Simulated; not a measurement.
input.yaml

```yaml
crystal:
  lattice:
    - [3.7237394504, 0.0, 0.0]
    - [-1.8618697252, 3.2248529611, 0.0]
    - [0.0, 0.0, 12.7897153081]
  atoms:
    - { symbol: Nd, position: [0.0, 1.0, 0.0], spin: 3.736, spin_axis: [0, 0, 1] }
    - { symbol: Nd, position: [0.0, 0.0, 0.5], spin: 3.736, spin_axis: [0, 0, 1] }
    - { symbol: Nd, position: [0.3333333333, 0.6666666667, 0.75], spin: -3.727, spin_axis: [0, 0, 1] }
    - { symbol: Nd, position: [0.6666666667, 0.3333333333, 0.25], spin: -3.727, spin_axis: [0, 0, 1] }
hamiltonian:
  xc: rpbe
  pseudopotentials:
    kind: paw_fr
    paw:
      Nd: "pseudopotentials/Nd.paw"
basis:
  ecutwfc: 420
  fft_grid_basis: typed
kpoints:
  mp_grid: { grid: [10, 10, 3], shift: [0, 0, 0] }
magnetization:
  noncollinear: true
  spin_orbit: true
scf:
  occupations: { method: fermi_dirac, width: 0.05 }
```

Output

```
band count auto-derived: 118, from the close of a first SCF at 68 (N_el = 56.0; filled up to band 56; 68 by the electrons, moments and atoms)
Engine: dft, x86_64-unknown-linux-gnu
Pseudopotentials: kind: paw_fr
Pseudopotential: Nd, paw_fr, valence charge 14, recommended cutoff 420 eV (normal) 
Functional definition: RPBE
  parameter kappa = 0.804
  parameter beta = 0.06672455060314922
  exchange = rpbe_x(kappa = kappa, mu = beta*pi^2/3)
  correlation = pbe_c(beta = beta)
Crystal: 4 atoms, lattice volume = 153.585 Å³
Basis set: ecut = 420 eV, 3019 PW (Γ)
Bands: 68, of which v1, the nominal top of the filled ones, is band 56 counted from 1 (55 counted from 0)
Symmetry: 12 space group operations + 12 with time reversal
Magnetic group: BNS 194.270 (UNI 1500), of the structure as read, at distance tolerance 5.4e-5 Å
k-points: 28 of 300 (time reversal used)
Projection manifold: j_resolved (fully-relativistic pseudo-atomic orbitals)
Non-local potential: Nd, projectors of the file, l = 0: 3, l = 1: 4, l = 2: 4, l = 3: 6
PAW form: soft (Blöchl's): semilocal exchange-correlation on the pseudo side does not see the compensation charge
PAW frozen core: Nd, regenerated for the run's functional, and the local potential with it (the file was generated under x = pbe(κ = 0.804, μ = 0.2195149727645171), c = pbe(β = 0.06672455060314922))
PAW one-centre angular grid: Nd, 590 points (default); XC on its mesh's 2827 points in the sphere
Initial density: superposition of atomic densities (chi_scale 0.1, normalization cell)
Starting moments: Σ|m| = 14.926 μB on 4 of 4 sites
Initial wavefunctions: pseudopotential atomic-orbital guess
Functional: x = rpbe, c = pbe(β = 0.06672455060314922)
SCF iter   1: F=—  HF=-29389.144737 eV  |F-HF|=—  |Δ(HF+E_count)|=         —  Δρ=3.66e-1  dr2=1.78e1  dr2_m=4.71e1  ethr=3.10e-3  |M|=6.17e-2 ∫|m|=1.79e1 μB  |m|>n=0.0e0 m-floor=0.0e0 τ_xc=3.7e-34  β_m=1.00  ⟨swp⟩=6.0  Hψ=10545  notcnv=0
spin=Noncollinear: Kerker preconditioning applied to the charge; magnetization (m_x, m_y, m_z) channels mix plain (no charge-response kernel on spin).
SCF iter   2: F=—  HF=-29387.050461 eV  |F-HF|=—  |Δ(HF+E_count)|=    2.09e0  Δρ=1.94e-1  dr2=5.46e1  dr2_m=1.21e1  ethr=3.10e-3  |M|=5.49e-1 ∫|m|=1.07e1 μB  |m|>n=0.0e0 m-floor=0.0e0 τ_xc=6.7e-19  β_m=0.30  ⟨swp⟩=5.9  Hψ=8300  notcnv=0
SCF iter   3: F=—  HF=-29387.582832 eV  |F-HF|=—  |Δ(HF+E_count)|=   5.32e-1  Δρ=1.38e-1  dr2=3.98e1  dr2_m=6.71e0  ethr=3.10e-3  |M|=3.79e0 ∫|m|=1.55e1 μB  |m|>n=0.0e0 m-floor=0.0e0 τ_xc=1.1e-18  β_m=0.30  ⟨swp⟩=4.6  Hψ=7200  notcnv=0
SCF iter   4: F=—  HF=-29390.129977 eV  |F-HF|=—  |Δ(HF+E_count)|=    2.55e0  Δρ=1.09e-1  dr2=2.52e1  dr2_m=4.19e0  ethr=3.10e-3  |M|=3.19e0 ∫|m|=1.61e1 μB  |m|>n=0.0e0 m-floor=0.0e0 τ_xc=1.5e-18  β_m=0.30  ⟨swp⟩=1.3  Hψ=2388  notcnv=0
...
  k-point 1: bands = ["-26.8058", "-26.8055", "-26.6702", "-26.6698", "-25.2261", "-25.2255", "-25.0129", "-25.0124", "-9.7351", "-9.7194", "-9.6415", "-9.6119", "-9.3815", "-9.3572", "-9.2560", "-9.2468", "-6.7923", "-6.7917", "-6.6405", "-6.6395", "-6.5470", "-6.4781", "-6.4332", "-6.3493", "-6.0528", "-6.0509", "-5.9612", "-5.9423", "-5.5939", "-5.5926", "-5.2997", "-5.2988", "7.0626", "7.2017", "7.4910", "7.6156", "8.8097", "9.0100", "9.0272", "9.2097", "9.7646", "9.7710", "10.1648", "10.1888", "10.2294", "10.2351", "10.3551", "10.3610", "10.4307", "10.4375", "10.6078", "10.6122", "10.6130", "10.6196", "10.6955", "10.7010", "10.9341", "10.9398", "11.0929", "11.1162", "11.1271", "11.1288", "11.1598", "11.1734", "11.3776", "11.3845", "11.4012", "11.4281", "11.4370", "11.5353", "11.7658", "11.9472", "11.9782", "12.1369", "12.1503", "12.1823", "12.1924", "12.2171", "12.2235", "12.2647", "12.3541", "12.3597", "12.3724", "12.3875", "12.4858", "12.4949", "12.5074", "12.5359", "12.6007", "12.6166", "12.7132", "12.7146", "12.7408", "12.7461", "12.8382", "12.8530", "12.8765", "12.8769", "12.9086", "12.9337", "12.9648", "13.0380", "13.0432", "13.0947", "13.1768", "13.1817", "13.2117", "13.2561", "13.3154", "13.3693", "13.3888", "13.3938", "13.4440", "13.4498", "13.4987", "13.5373", "13.5519", "13.5780"]
  k-point 2: bands = ["-26.7990", "-26.7985", "-26.6633", "-26.6626", "-25.2189", "-25.2177", "-25.0057", "-25.0048", "-9.7647", "-9.7383", "-9.6719", "-9.6213", "-9.4065", "-9.3645", "-9.2684", "-9.2529", "-6.8472", "-6.8451", "-6.6974", "-6.6962", "-6.5846", "-6.4710", "-6.4513", "-6.2910", "-6.1420", "-6.1101", "-5.9410", "-5.9211", "-5.6477", "-5.6463", "-5.3537", "-5.3537", "7.1417", "7.2831", "8.0904", "8.1787", "8.7256", "8.9548", "9.3140", "9.4681", "9.7633", "9.7889", "10.1512", "10.1992", "10.2189", "10.2371", "10.3444", "10.3616", "10.4272", "10.4381", "10.5592", "10.5702", "10.6081", "10.6198", "10.6909", "10.7014", "10.9289", "10.9371", "10.9862", "11.0518", "11.0630", "11.0672", "11.0880", "11.1630", "11.1651", "11.2596", "11.3637", "11.4044", "11.4162", "11.4539", "11.7012", "11.7881", "11.9665", "12.0118", "12.0360", "12.0400", "12.0993", "12.1565", "12.1751", "12.3899", "12.4215", "12.4338", "12.4621", "12.4780", "12.5103", "12.5278", "12.5350", "12.5550", "12.5845", "12.6138", "12.6308", "12.6416", "12.7100", "12.7480", "12.7531", "12.8033", "12.8295", "12.8508", "12.9868", "13.0343", "13.0804", "13.0875", "13.1436", "13.1659", "13.1806", "13.2668", "13.2793", "13.3175", "13.3524", "13.3630", "13.4143", "13.4355", "13.4630", "13.5107", "13.5516", "13.5785", "13.6263", "13.6541"]
  k-point 27: bands = ["-26.7253", "-26.7253", "-26.5882", "-26.5882", "-25.1379", "-25.1379", "-24.9255", "-24.9255", "-10.0267", "-10.0206", "-9.9086", "-9.9055", "-9.5328", "-9.5278", "-9.3664", "-9.3626", "-7.3835", "-7.3640", "-7.2489", "-7.2308", "-6.6600", "-6.6438", "-6.5480", "-6.5037", "-6.2087", "-6.1622", "-6.1184", "-6.1064", "-6.0899", "-6.0846", "-5.9064", "-5.8769", "9.9011", "9.9507", "10.0222", "10.0366", "10.0572", "10.0871", "10.1015", "10.1243", "10.1469", "10.2096", "10.2364", "10.2465", "10.2862", "10.2888", "10.3242", "10.3604", "10.3630", "10.3875", "10.4406", "10.4898", "10.5488", "10.6227", "10.6689", "10.7189", "10.7372", "10.7481", "10.7958", "10.8459", "10.8846", "10.8870", "10.9037", "10.9509", "11.0215", "11.0529", "11.0665", "11.1672", "11.2160", "11.2983", "11.3834", "11.3919", "11.4227", "11.4356", "11.5629", "11.5706", "11.5737", "11.6563", "11.7517", "11.7846", "11.9143", "12.0090", "12.2101", "12.2147", "12.2363", "12.4142", "12.6444", "12.6649", "12.7261", "12.7535", "12.8221", "12.8307", "12.8606", "12.8855", "12.9158", "12.9230", "12.9311", "12.9790", "12.9880", "13.0278", "13.1673", "13.1900", "13.2132", "13.2207", "13.2263", "13.2591", "13.3255", "13.3786", "13.4165", "13.4842", "13.5780", "13.5852", "13.6532", "13.7245", "13.7868", "13.8661", "14.1409", "14.2849"]
```

The f occupation was not exhaustively searched.

Cost: the run behind this (4 atoms in its input) took 13 min of wall time on 4 threads (processor not recorded). The program was a development build.
